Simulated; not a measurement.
**TiAl3-type ThGe₃**

Computed with an electronic-structure code (plane waves, PAW, 420 eV cutoff): PBE, scalar-relativistic, no spin polarisation, Γ-centred 12×12×12 mesh, 0.05 eV Gaussian smearing. The datasets are the program's generated set soft_2.

```xyz
4
Lattice="-2.1226 2.1226 4.8739 2.1226 -2.1226 4.8739 2.1226 2.1226 -4.8739" Properties=species:S:1:pos:R:3 pbc="T T T"
Th    0.0000    0.0000    0.0000
Ge    0.0000    0.0000    4.8739
Ge    0.0000    2.1226    2.4370
Ge    2.1226    0.0000    2.4370
```

This is a trial structure made by placing the elements on a prototype's sites, so it needn't be the stable form.

The cell has space group I4/mmm (read at 0.01 Å). In it the stress is -0.08, -0.08, -0.19, 0.00, 0.00, 0.00 GPa, so the shape isn't fully relaxed, and the largest force component 0.000 eV/Å. Each change below starts from this cell, without further relaxation. Stress is in GPa, positive in compression, in the order xx, yy, zz, yz, xz, xy; energies are counted from the cell above and are free energies with the smearing's entropy, which match forces and stress in a metal.

Question: What happens when atom 1 (Th) is moved by 0.12 Å along z?

Answer: The energy changes by 39.2 meV per cell, and the force on it along the shift is -0.669 eV/Å (−F/u = 5.58 eV/Å²). Stress: 0.06, 0.06, 0.19, 0.00, 0.00, 0.00.
```
atom  Fx (eV/Å)     Fy      Fz
 Th1      0.000  0.000  -0.669
 Ge2      0.000  0.000   0.052
 Ge3      0.000  0.000   0.309
 Ge4      0.000  0.000   0.309
```
In a harmonic crystal the energy would rise by −½F·u = ½ × 5.58 × 0.12² eV = 40.2 meV, which matches.

Question: What happens when atom 3 (Ge) is moved by 0.20 Å along y?

Answer: The energy changes by 4.9 meV per cell, and the force on it along the shift is -0.094 eV/Å (−F/u = 0.47 eV/Å²). Stress: 0.08, 0.54, 0.15, -1.11, 0.00, 0.00.
```tsv
atom	Fx (eV/Å)	Fy	Fz
Th1	0.000	0.110	-0.120
Ge2	0.000	-0.018	0.002
Ge3	0.000	-0.094	0.100
Ge4	0.000	0.002	0.018
```
In a harmonic crystal the energy would rise by −½F·u = ½ × 0.47 × 0.20² eV = 9.4 meV, so the response isn't harmonic at this size, the electronic state shifts or, in a metal, the mesh is too coarse for so small an energy.

Question: What stress follows from an engineering strain of -2 % in xy, atoms carried along?

Answer: 0.00, 0.00, -0.16, 0.00, 0.00, 1.19 GPa; the energy changes by 6.4 meV per cell.
The change of the stress over the strain gives a clamped-atom stiffness of about 60 GPa for this component.
In a harmonic crystal the energy would rise by V(½Cε² − σ₀ε), with σ₀ the stress of the unstrained cell, = 6.5 meV, which matches.

Question: What stress follows from an engineering strain of -1 % in zz, atoms carried along?

Answer: 0.43, 0.43, 0.86, 0.00, 0.00, 0.00 GPa; the energy changes by 1.8 meV per cell.
The change of the stress over the strain gives a clamped-atom stiffness of about 105 GPa for this component, a secant value that lies under the elastic constant in tension and over it in compression, by several per cent for each per cent of strain.
In a harmonic crystal the energy would rise by V(½Cε² − σ₀ε), with σ₀ the stress of the unstrained cell, = 1.9 meV, which matches.

Question: All atoms and the cell are disturbed at random:
```xyz
4
Lattice="-2.1712 2.1352 4.8878 2.0836 -2.1120 4.8395 2.1988 2.1396 -4.8777" Properties=species:S:1:pos:R:3 pbc="T T T"
Th   -0.1300   -0.0022   -0.1691
Ge   -0.1415    0.0078    4.8363
Ge    0.0954    2.1489    2.6115
Ge    2.2435    0.0199    2.4345
```
Give the energy change, the stress and the forces.

Answer: 314.7 meV per cell; stress 2.20, -0.83, 2.19, -0.02, 3.03, -0.85 GPa.
```tsv
atom	Fx (eV/Å)	Fy	Fz
Th1	0.988	-0.036	1.795
Ge2	-0.249	0.016	-0.083
Ge3	-0.909	0.006	-1.349
Ge4	0.170	0.014	-0.363
```

Question: All atoms and the cell are disturbed at random:
```
CELL_PARAMETERS angstrom
-2.09709 2.14336 4.90910
2.12109 -2.02835 4.86946
2.11146 2.04271 -4.85901
ATOMIC_POSITIONS crystal
Th 0.00027 0.00103 0.99423
Ge 0.49340 0.50165 0.01434
Ge 0.70274 0.23346 0.44841
Ge 0.30359 0.76387 0.54303
```
Give the energy change, the stress and the forces.

Answer: 76.1 meV per cell; stress 0.93, 4.99, 1.15, 2.09, -0.16, -0.10 GPa.
```tsv
atom	Fx (eV/Å)	Fy	Fz
Th1	0.425	0.196	0.005
Ge2	-0.421	-0.162	0.052
Ge3	0.041	0.257	0.376
Ge4	-0.046	-0.291	-0.433
```

Scalar-relativistic only: spin–orbit splittings of the heavy atoms' levels are missing.

Cost: 7 timed runs behind this (PBE single point; inputs of 4 atoms) took 14 s to 2.2 min of wall time each (median 71 s), on 2 threads of Arm Neoverse V1. Launch command: `dft run input.yaml --threads 2 --pin off --max-ram 3072MiB --backend cpu --events-out ev --progress --plain --runs-dir out`. The hosts were shared, so the times are rough. The program was a development build.
